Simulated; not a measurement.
## From formation energies to a reaction energy: Si5GeC6

Computed with DFT PBE, scalar-relativistic, plane waves, PAW. Settings: cutoff 420 eV, Γ-centred meshes spaced at most about 0.3 Å⁻¹ (2π included), Gaussian smearing. No spin polarisation.

Energies over the elements count from the elements' standard structures at the same level, with no fitted energy shifts.

All energies are static (0 K, no zero-point motion). The reference form of C is held partly by dispersion forces, which this level lacks.

A trial structure of Si5GeC6 (reached from: Si and Ge ordered on wurtzite sites; relaxed: space group P3m1 (No. 156), a = 3.118 Å, c = 15.365 Å) has a formation energy of -0.082 eV/atom. At its composition the lowest mixture among the elements and 5 reference phases computed alike (others may be missing) consists of these:

```json
{"phase": "Ge (solid)", "source": "element", "ΔE_f (eV/atom)": "-0.003"}
{"phase": "C (solid)", "source": "element", "ΔE_f (eV/atom)": "0.000"}
{"phase": "SiC (P6_3mc)", "source": "Materials Project", "ΔE_f (eV/atom)": "-0.204"}
```

The lowest database cell of Ge (-0.003) lies slightly below the reference, hence the non-zero entry.

**Question.** Write the balanced decomposition and find its energy per atom, per formula unit and per mole of formula units.

**Answer.** Balancing Si, Ge and C gives Si5GeC6 → Ge + C + 5 SiC. The left side holds 12 atoms, and the products take 1/12 (Ge), 1/12 (C) and 10/12 (SiC) of them. The mixture therefore lies at 1/12 × (-0.003) + 1/12 × (0.000) + 10/12 × (-0.204) = -0.170 eV/atom. The reaction energy is -0.170 − (-0.082) = -0.088 eV/atom. Times 12 atoms that is -1.056 eV per Si5GeC6, and times 96.485 it is -102 kJ per mole of Si5GeC6. Decomposition is downhill, so the trial structure is unstable against this mixture.
